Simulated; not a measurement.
SnP from its elements: all-electron against pseudopotential results

```
CELL_PARAMETERS angstrom
-1.91012 1.91012 2.96936
1.91012 -1.91012 2.96936
1.91012 1.91012 -2.96936
ATOMIC_POSITIONS crystal
Sn 0.99408 0.99408 0.00000
P 0.43392 0.43392 0.00000
```

The cell comes from a relaxation on PAW files under the same functional, begun from a database entry that needn't be the ground state.

Level of theory: DFT with PBEsol, scalar-relativistic, in the program; a Γ-centred 15×15×15 k mesh, Fermi–Dirac smearing of 0.05 eV, no spin polarisation. LAPW: all electrons, basis error target 0.5 meV/atom; PAW: frozen-core files, cutoff 420 eV; crystal datasets: all electrons, by PAW datasets that the program makes for each cell.

The elements are taken as P black P, Sn alpha-Sn, each relaxed on PAW files under the same functional and computed by the same method as the compound; zero-point and thermal terms are left out. The functional lacks long-range dispersion, which matters for the layered or molecular reference states.

Spin–orbit coupling is left out, which matters for the heavy atoms. The PAW files were made under PBE.

Task: Give the formation energy by each method, with the residual pressure at this cell and the LAPW gap.

Result: 

```tsv
method	ΔE(formation) (eV/atom)	P at this cell (GPa)	gap (eV)
LAPW	-0.070	0.00	0.00
PAW	-0.070	0.00	–
crystal datasets	-0.070	0.00	–
```

Task: Give the LAPW value for one formula unit in kJ/mol.

Result: -0.070 eV/atom × 2 atoms × 96.485 kJ/(mol·eV) = -13.5 kJ/mol, at zero temperature and without zero-point motion.

Timing: 3 timed runs behind this (inputs of 2 atoms) took 48 s to 4.4 min of wall time each, on one thread of AMD EPYC 7571. Launch command: `dft run input.yaml --threads 1 --pin off --max-ram 2048MiB --backend cpu --events-out ev --progress --plain --runs-dir out`. The hosts were shared with other jobs. The program was a development build.
